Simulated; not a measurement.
# Structures of Zn3N: which is lowest?

Plane-wave DFT with scalar-relativistic PAW potentials, cutoff 420 eV, Γ-centred meshes chosen by cell and gap, Gaussian smearing with energies taken to zero width. Every cell was relaxed (cell and atoms) in a run of its own, within the symmetry of its start. Functional: PBE.

Relaxed structures (starts from databases or built by putting these elements on another compound's sites):
A. Pm-3m, 4 atoms in the computed cell, a = 3.709 Å; sites (symmetry × multiplicity) Zn 4/mm.m × 3, N m-3m × 1; start: built
B. I4/mmm, 4 atoms in the computed cell, a = 3.481 Å, c = 8.372 Å; sites (symmetry × multiplicity) Zn -4m2 × 4 + 4/mmm × 2, N 4/mmm × 2; start: built
C. Pm-3n, 8 atoms in the computed cell, a = 4.723 Å; sites (symmetry × multiplicity) Zn -4m.2 × 6, N m-3. × 2; start: built
D. Fm-3m, 4 atoms in the computed cell, a = 5.958 Å; sites (symmetry × multiplicity) Zn -43m × 8 + m-3m × 4, N m-3m × 4; start: built

Question: Rank them by energy. Could pressure change the order?

Answer:
```tsv
structure	group	E − E(lowest) (meV/atom)	V (Å³/atom)	gap on mesh (eV)
B	I4/mmm	0.0	12.68	0.00
A	Pm-3m	8.6	12.76	0.00
C	Pm-3n	53	13.17	0.00
D	Fm-3m	123	13.22	0.00
```

B is lowest, 9 meV/atom under A. The lowest is also the densest of these, so pressure wouldn't bring one of the others in at first order. Other structures may lie lower than all of these, and vibrations aren't counted.

Spin polarisation was left out, and a magnetic state may lie lower.

Cost: 4 timed runs behind this (PBE cell relaxation; inputs of 4 to 8 atoms) took 25 s to 6.2 min of wall time each, on one thread of Arm Neoverse V2. Launch command: `dft run input.yaml --threads 1 --pin off --max-ram 2560MiB --backend cpu --events-out ev --progress --plain --runs-dir out`. The hosts were shared with other jobs. The program was a development build.
